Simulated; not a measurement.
Computed with DFT PBE, scalar-relativistic, plane waves, PAW. All cells share a 420 eV cutoff and Γ-centred k meshes spaced about 0.3 Å⁻¹ or finer (0.25 for metals, 2π included). These runs have no spin polarisation.

This relaxed Ti3BiO3 cell comes from a structure search over trial cells.

```
Ti Bi O
1.0
     7.26051    0.00000    0.00000
    -3.63026    6.28779    0.00000
     0.00000    0.00000    2.84823
Ti Bi O
3 1 3
Direct
  0.57243 0.78621 0.50000
  0.21379 0.78621 0.50000
  0.21379 0.42757 0.50000
  0.00000 0.00000 0.00000
  0.45378 0.90756 0.00000
  0.09244 0.54622 0.00000
  0.45378 0.54622 0.00000
```

Task: Is it a true minimum?

Result: As far as tested, yes. The phonons on a 1×1×4 q mesh of the computed 7-atom cell show no imaginary mode. (Phonon run: 6×6×12 k mesh, Gaussian smearing of 0.10 eV.) After random moves of the atoms it relaxes back. The optical modes at Γ run from 83 to 495 cm⁻¹. Ti has 4 O at 2.07 Å, 2 Ti at 2.60 Å, 2 Ti at 2.85 Å and 2 Bi at 3.04 Å; around Bi lie 2 Bi at 2.85 Å, 6 Ti at 3.04 Å and 6 O at 3.68 Å; around O lie 4 Ti at 2.07 Å, 2 O at 2.62 Å, 2 O at 2.85 Å, 2 Ti at 3.34 Å and 2 Bi at 3.68 Å.

These runs have no spin–orbit coupling, which can matter for Bi. An odd number of electrons in the primitive cell allows no gap without spin; a larger cell or a magnetic state could open one. Phonons of metals hang on the k mesh and the smearing.

Wall-clock times, where recorded: PBE cell relaxation (7 atoms), 72 s on one thread; PBE phonon run, 5.2 min on 3 threads. They ran on Intel Xeon 6975P-C (Granite Rapids). Launch command of the longer: `dft run input.yaml --threads 3 --pin off --max-ram 7680MiB --backend cpu --events-out ev --progress --plain --runs-dir out`. This isn't a like-for-like benchmark. The hosts were shared with other jobs. The program was a development build.
